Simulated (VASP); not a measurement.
**AlP: single point with PBE**

Crystal: AlP.

```
Al P
1.0
     6.69011    0.00000    0.00000
     0.00000    6.69011    0.00000
     0.00000    0.00000    3.91228
Al P
4 4
Direct
  0.67254 0.67254 0.00000
  0.82746 0.17254 0.50000
  0.32746 0.32746 0.00000
  0.17254 0.82746 0.50000
  0.81376 0.81376 0.50000
  0.68624 0.31376 0.00000
  0.18624 0.18624 0.50000
  0.31376 0.68624 0.00000
```

The cell was built by a generator and needn't be a form met in nature.

* Program: VASP 6.6.1
* Task: single point
* Functional: PBE
* Potentials or basis: VASP PAW PBE potentials, release 64 (Al, P)
* Cutoff: 520 eV
* k mesh: 4 × 4 × 8
* Occupations: gaussian, width 0.02 eV
* Spin: no spin polarisation
* Dipole correction: no
* Further INCAR settings: ALGO = Fast; EDIFF = 1e-06; NBANDS = 26

```json
{
  "Pressure": "-0.1 GPa",
  "Largest force": "0.004 eV/Å",
  "Band gap on the k mesh": "1.79 eV, indirect (least direct gap 1.90 eV)"
}
```

Forces on the atoms (eV/Å):
```
Al  -0.003 -0.003  0.000
Al   0.003 -0.003  0.000
Al   0.003  0.003  0.000
Al  -0.003  0.003  0.000
P    0.002  0.002  0.000
P   -0.002  0.002  0.000
P   -0.002 -0.002  0.000
P    0.002 -0.002  0.000
```

Levels at points of the mesh, in eV from the valence-band top:
| k point | band 14 | band 15 | band 16 | band 17 | band 18 | band 19 |
| --- | --- | --- | --- | --- | --- | --- |
| (0.00, 0.00, 0.00) | -0.08 | 0.00 | 0.00 | 1.90 | 2.94 | 2.94 |
| (0.50, 0.00, 0.00) | -0.78 | -0.59 | -0.59 | 2.61 | 2.61 | 3.53 |
| (0.50, 0.50, 0.00) | -1.18 | -1.05 | -1.05 | 2.91 | 2.91 | 3.18 |
| (0.00, 0.00, 0.50) | -1.78 | -1.72 | -1.72 | 2.48 | 2.48 | 4.93 |
| (0.50, 0.00, 0.50) | -1.52 | -0.87 | -0.87 | 2.36 | 2.36 | 3.58 |
| (0.50, 0.50, 0.50) | -1.28 | -1.06 | -1.06 | 1.79 | 1.79 | 2.84 |

Wall time 71 s on 1 thread of Intel(R) Xeon(R) 6975P-C (Granite Rapids), with other jobs on the host, peak memory 0.3 GiB.

A k mesh can miss the band edges. PBE gaps usually lie below the measured ones, often by a third to a half.
